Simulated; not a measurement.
**BaPtSb-type PaPtGe**

Method: LDA, scalar-relativistic; collinear spin; PAW, 420 eV, Γ-centred 8×8×8 mesh, 0.05 eV Gaussian smearing; PAW files: the program's generated set soft_2.

```cif
data_structure
_symmetry_space_group_name_H-M 'P-6m2'
_symmetry_Int_Tables_number 187
_cell_length_a 4.2780
_cell_length_b 4.2780
_cell_length_c 3.6222
_cell_angle_alpha 90.000
_cell_angle_beta 90.000
_cell_angle_gamma 120.000
_cell_volume 57.41
loop_
_atom_site_label
_atom_site_type_symbol
_atom_site_symmetry_multiplicity
_atom_site_Wyckoff_symbol
_atom_site_fract_x
_atom_site_fract_y
_atom_site_fract_z
_atom_site_occupancy
Pa1 Pa 1 a 0.00000 0.00000 0.00000 1
Pt1 Pt 1 f 0.66667 0.33333 0.50000 1
Ge1 Ge 1 d 0.33333 0.66667 0.50000 1
```

The cell came from substitution into a structure type; whether the compound takes it is for experiment to say.

Magnetic state: non-magnetic, site spin moments none.

The cell above was scaled in volume, and shape and atoms were relaxed at each volume within its symmetry. Energies are counted from the cell above.

```
V (Å³/atom)  ΔE (meV/atom)  P from the stress (GPa)
     18.371          15.25                     6.73
     18.754           3.53                     3.15
     19.137           0.00                    -0.07
     19.519           3.61                    -2.94
     19.902          13.92                    -5.64
```

Question: Do the energies and the pressures agree? Compare −ΔE/ΔV between neighbouring points (1 meV/Å³ = 0.1602 GPa) with the mean of their pressures.

Answer: 
| interval (Å³/atom) | −ΔE/ΔV (GPa) | mean P (GPa) |
| --- | --- | --- |
| 18.37 to 18.75 | 4.9 | 4.9 |
| 18.75 to 19.14 | 1.5 | 1.5 |
| 19.14 to 19.52 | -1.5 | -1.5 |
| 19.52 to 19.90 | -4.3 | -4.3 |
They differ by 0.06 GPa at most.

Question: What do the two routes give for V0, B0 and B0′?

Answer: A third-order Birch–Murnaghan fit of the energies: V0 = 19.13 Å³/atom, B0 = 153 GPa, B0′ = 4.1. A polynomial of P in ln V, with B = −dP/d ln V at P = 0: V0 = 19.13 Å³/atom, B0 = 152 GPa, B0′ = 3.9.

B0·V0 = 152.8 GPa × 19.13 Å³ = 18.24 eV/atom sets the scale: near the minimum ΔE ≈ ½ B0 V0 x², with x = V/V0 − 1, and a pressure of 1.5 GPa squeezes the volume by about 1 %. At the ends of the curve: x = −4.0 % predicts 14.3 meV/atom and the run gives 15.2; x = +4.0 % predicts 14.9 meV/atom and the run gives 13.9. The curve is steeper than the parabola on the compressed side and flatter on the expanded side: the bulk modulus rises with pressure.

Spin–orbit coupling, which matters for such heavy elements, is left out. The run wasn't fully tested for a lower electronic state. The starting moments died out; a magnetic state reached from other starts isn't excluded. A displaced or strained copy of the relaxed cell lay 1.1 meV/atom lower, so the structure isn't a true minimum at this level, unless the mesh, which matters in a metal, makes it so.

Cost: 6 of the runs behind this (inputs of 3 atoms) needed 12 to 43 s of wall time each (median 38 s), on 4 threads (processor not recorded). Among them: LDA single point, 12 s; LDA fixed-volume relaxation (4 runs), 37 to 43 s each. The times give a sense of scale, and aren't a controlled comparison. The program was a development build.
